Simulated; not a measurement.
Computed with an electronic-structure code, DFT PBE, scalar-relativistic, plane waves, PAW. All cells share a 420 eV cutoff and Γ-centred k meshes spaced at most about 0.3 Å⁻¹ (about 0.25 or finer for metals, 2π included). No spin polarisation.

Each guess is relaxed in cell and atoms at zero pressure, on a coarse mesh first where it starts far from rest and then on a converged one. The steps can't lower the symmetry of the start, but it can rise. Energies are static (0 K, no zero-point motion).

Two unrelaxed guesses for Lu4Pd:

A.

```cif
data_structure
_symmetry_space_group_name_H-M 'Pm-3m'
_symmetry_Int_Tables_number 221
_cell_length_a 4.7600
_cell_length_b 4.7600
_cell_length_c 4.7600
_cell_angle_alpha 90.000
_cell_angle_beta 90.000
_cell_angle_gamma 90.000
_cell_volume 107.85
loop_
_atom_site_label
_atom_site_type_symbol
_atom_site_symmetry_multiplicity
_atom_site_Wyckoff_symbol
_atom_site_fract_x
_atom_site_fract_y
_atom_site_fract_z
_atom_site_occupancy
Lu1 Lu 3 c 0.00000 0.50000 0.50000 1
Lu2 Lu 1 a 0.00000 0.00000 0.00000 1
Pd1 Pd 1 b 0.50000 0.50000 0.50000 1
```

B.

```cif
data_structure
_symmetry_space_group_name_H-M 'Im-3m'
_symmetry_Int_Tables_number 229
_cell_length_a 6.0612
_cell_length_b 6.0612
_cell_length_c 6.0612
_cell_angle_alpha 90.000
_cell_angle_beta 90.000
_cell_angle_gamma 90.000
_cell_volume 222.68
loop_
_atom_site_label
_atom_site_type_symbol
_atom_site_symmetry_multiplicity
_atom_site_Wyckoff_symbol
_atom_site_fract_x
_atom_site_fract_y
_atom_site_fract_z
_atom_site_occupancy
Lu1 Lu 8 c 0.25000 0.25000 0.75000 1
Pd1 Pd 2 a 0.00000 0.00000 0.00000 1
```

Question: Do they relax into the same structure? If not, which is lower?

Answer: No. A ends lower, by 176 meV/atom. A: Pm-3m at 21.6 Å³/atom → Pm-3m at 30.6 Å³/atom; B: Im-3m at 22.3 Å³/atom → Im-3m at 29.7 Å³/atom. Counting all near atoms (those within 1.25 times the shortest distance at each site; a plus sign parts nearer from farther groups; a slash parts the counts of unlike sites), the end of A has Lu 2/12+8, Pd 6 and the end of B has Lu 2+6, Pd 8. End of A. Conventional cell: a = 5.348 Å. Lu on a site of symmetry 4/mmm has 2 Pd at 2.67 Å and 12 Lu at 3.78 Å; Lu on a site of symmetry m-3m has 12 Lu at 3.78 Å; around Pd lie 6 Lu at 2.67 Å. End of B. Conventional cell: a = 6.676 Å. Around Lu lie 2 Pd at 2.89 Å and 6 Lu at 3.34 Å; around Pd lie 8 Lu at 2.89 Å.

Ends held by symmetry can be saddle points.
